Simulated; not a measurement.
## Band structure of YbS

```
Yb S
1.0
     4.73351    0.00000    0.00000
    -2.36675    4.09934    0.00000
     0.00000    0.00000    5.57130
Yb S
2 2
Direct
  0.33333 0.66667 0.93801
  0.66667 0.33333 0.43801
  0.33333 0.66667 0.43799
  0.66667 0.33333 0.93799
```

Atom numbers follow the list: Yb1, Yb2, S3, S4.

Conventional cell: a = 4.734 Å, b = 4.734 Å, c = 5.571 Å, α = 90.00°, β = 90.00°, γ = 120.00°. Yb (atom 1) is surrounded by 5 S at 2.73 to 2.79 Å. Around S (atom 3) lie 5 Yb at 2.73 to 2.79 Å.

The structure comes from a relaxation in the same program, started in the wurtzite type, and has space group P6_3/mmc. Whether it is a known phase or the ground state wasn't checked. The relaxation left the symmetry of that type.

Where the f shell is localised, expect the real compound to differ from this run without U.

Spin–orbit coupling is left out, though it moves levels of the heavy atoms by tenths of an eV or more.

Theory: DFT, PBE, all-electron LAPW, scalar-relativistic.

Numerical set-up: a Γ-centred 9×9×5 k mesh, Fermi–Dirac smearing of 0.05 eV, basis error target 0.5 meV/atom, no spin polarisation.

Points in fractions of the reciprocal vectors of this cell: Γ (0, 0, 0), M (0.5, 0, 0), K (0.333, 0.333, 0), A (0, 0, 0.5), L (0.5, 0, 0.5), H (0.333, 0.333, 0.5). The path joins them by straight lines in the order Γ–M–K–Γ–A–L–H–A–L; legs that retrace an earlier one aren't tabulated. Energies are in eV from the Fermi level.

(1) Is there a gap?

(2) List the levels between -8 and 3.5 eV at the symmetry points.

Results:

(1) None at this level of theory (metallic, semimetallic, or a small gap that the functional closes).

(2) 
Γ: -4.56, -4.35 (×2), -4.09 (×2), -2.97, -0.58, -0.40 (×2), -0.37 (×2), -0.36 (×2), -0.35 (×3), -0.34, -0.27 (×2), -0.05, 0.31, 1.37 (×2), 2.59, 2.60
M: -5.14, -4.45, -4.19, -4.15, -3.76, -3.40, -0.41, -0.39 (×2), -0.36 (×3), -0.35 (×3), -0.35, -0.32, -0.28, -0.26, -0.19, 0.58, 0.88, 1.44, 2.61, 2.97
K: -4.67 (×2), -4.57, -3.96 (×2), -3.33, -0.39 (×2), -0.38, -0.36 (×3), -0.34 (×2), -0.31, -0.29 (×2), -0.27 (×3), -0.18, 0.26, 2.68, 3.36 (×2), 3.41 (×2)
A: -4.94 (×2), -4.33 (×4), -0.41 (×4), -0.39 (×2), -0.35 (×2), -0.33 (×2), -0.32 (×4), 1.49 (×2)
L: -5.70 (×2), -4.05 (×2), -3.96 (×2), -0.41 (×2), -0.39 (×2), -0.38 (×2), -0.36 (×2), -0.34 (×2), -0.31 (×4), 1.34 (×2), 3.04 (×2)
H: -5.68 (×2), -4.18 (×2), -3.91 (×2), -0.39 (×2), -0.39 (×2), -0.38 (×2), -0.36 (×2), -0.34 (×2), -0.31 (×2), -0.29 (×2), 1.00 (×2), 3.18 (×2)

Cost: the run behind this (4 atoms in its input) took 3.5 min on one thread (processor not recorded). The program was a development build.
